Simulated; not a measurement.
Relaxed sheet of Lu₂CO₂:

```xyz
5
Lattice="3.4035 0.0000 0.0000 -1.7018 2.9475 0.0000 0.0000 0.0000 34.0000" Properties=species:S:1:pos:R:3 pbc="T T F"
Lu    0.0000    1.9650   18.6343
Lu    1.7018    0.9825   15.3657
C     0.0000    0.0000   17.0000
O     1.7018    0.9825   19.4375
O     0.0000    1.9650   14.5625
```

These are results of DFT PBE+D3(BJ), scalar-relativistic, plane waves, PAW, not measurements. Settings: cutoff 420 eV, Γ-centred mesh 12×12×1 on the computed 5-atom cell, Gaussian smearing of 0.10 eV; no spin polarisation. The sheet is isolated along c (Coulomb cut-off).

Atoms relax at each strain; gaps are the least on the k mesh and, where one was run, the band path; stress is positive in compression; a small gap beside an unstrained semimetal counts as not resolved, since a crossing can lie between the k points. Unstrained, the gap is none (metal or semimetal) and the thickness 4.875 Å.

Q: How does it respond to biaxial strain?

A: 
```csv
strain (%),ΔE (meV/cell),σxx (N/m),σyy (N/m),gap,thickness (Å)
-4,220.6,9.74,9.74,none (metal or semimetal),5.121
-2,51.9,4.47,4.47,none (metal or semimetal),5.005
+2,50.6,-3.91,-3.91,none (metal or semimetal),4.748
+4,197.7,-7.29,-7.29,none (metal or semimetal),4.624
+7,570.4,-11.20,-11.20,none (metal or semimetal),4.421
```

Spin-orbit coupling is left out, which matters for the bands of heavy elements. The sheet is a generated trial structure of the M2XT2 type, which may not exist.

The stresses at ±2 % give slopes of 209 (xx) and 209 N/m (yy), which are C11 + C12 and C22 + C12 of the sheet. The energy agrees: (ΔE₊ + ΔE₋)/(ε²·A) with A = 10.03 Å² is 409 N/m, against their sum of 419 N/m.

Wall time of the runs with 5 atoms in the input, where recorded: PBE+D3(BJ) relaxation (5 runs), 19 to 23 s each; PBE+D3(BJ) cell relaxation, 32 s. They ran on 4 threads of Intel Xeon Platinum 8488C (Sapphire Rapids). Launch command: `dft run input.yaml --threads 4 --pin off --max-ram 10240MiB --backend cpu --events-out ev --progress --plain --runs-dir out`. The times give a sense of scale, and aren't a controlled comparison. The hosts were shared with other jobs. The program was a development build.
